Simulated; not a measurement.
Elements on the sites of an ideal hcp lattice, at a guessed lattice constant:

```xyz
16
Lattice="2.7399 -4.7456 0.0000 2.7399 4.7456 0.0000 0.0000 0.0000 8.7676" Properties=species:S:1:pos:R:3 pbc="T T T"
Al    1.3699   -0.7909    1.0960
Al    1.3699   -0.7909    5.4798
Al    4.1098   -0.7909    1.0960
Al    4.1098   -0.7909    5.4798
Al    2.7399   -1.5819    7.6717
Al    1.3699    0.7909    3.2879
Al    1.3699    0.7909    7.6717
Al    4.1098    0.7909    3.2879
Cu    2.7399   -3.1637    1.0960
Cu    2.7399   -3.1637    5.4798
Cu    2.7399    1.5819    1.0960
Cu    2.7399    1.5819    5.4798
Cu    2.7399   -1.5819    3.2879
Cu    4.1098    0.7909    7.6717
Cu    2.7399    3.1637    3.2879
Cu    2.7399    3.1637    7.6717
```

Cell and atoms were relaxed without symmetry on coarser meshes and computed once more. Computed with DFT PBE, scalar-relativistic, plane waves, PAW.

Settings: cutoff 420 eV, Γ-centred mesh 7×7×4 on the computed 16-atom cell, Gaussian smearing of 0.10 eV; no spin polarisation.

The relaxation ran on 3×3×2 (shifted) and then 4×4×3 k points with a smearing of 0.1 eV, from sites shaken by 0.02 Å.

Q: What does the relaxation give?

A: A volume of 13.52 Å³/atom and no gap on the mesh. It lies 0.16 eV/atom below the elements' standard states (static lattices, no corrections for gases). The atoms leave their sites by 0.09 Å (root mean square) and 0.17 Å at most, and the cell stretches by up to 2.3 % at fixed volume.

```xyz
16
Lattice="2.7430 -4.5881 0.0000 2.6661 4.5427 0.0000 0.0000 0.0000 8.7580" Properties=species:S:1:pos:R:3 pbc="T T T"
Al    1.3576   -0.8586    1.1849
Al    1.3576   -0.8586    5.3854
Al    4.0865   -0.8245    1.0836
Al    4.0865   -0.8245    5.4868
Al    2.6516   -1.6314    7.6642
Al    1.3408    0.9168    3.2852
Al    1.3820    0.7544    7.6642
Al    4.0421    0.8949    3.2852
Cu    2.7418   -3.0839    1.0836
Cu    2.7418   -3.0839    5.4867
Cu    2.6784    1.4599    1.0837
Cu    2.6784    1.4599    5.4866
Cu    2.7497   -1.4472    3.2852
Cu    4.0456    0.6472    7.6642
Cu    2.6664    3.1210    3.2852
Cu    2.7243    3.0196    7.6642
```

The final mesh leaves forces up to 0.04 eV/Å and stresses up to 0.7 GPa: the relaxation ran on a coarser mesh, so the cell's shape, its bonds and its energy belong partly to that mesh.

Cost: 2 runs of about 13 core-minutes in all (earlier runs that led there not counted), on Intel Xeon Processor @ 2.50GHz (Skylake/Cascade Lake) (shared hosts).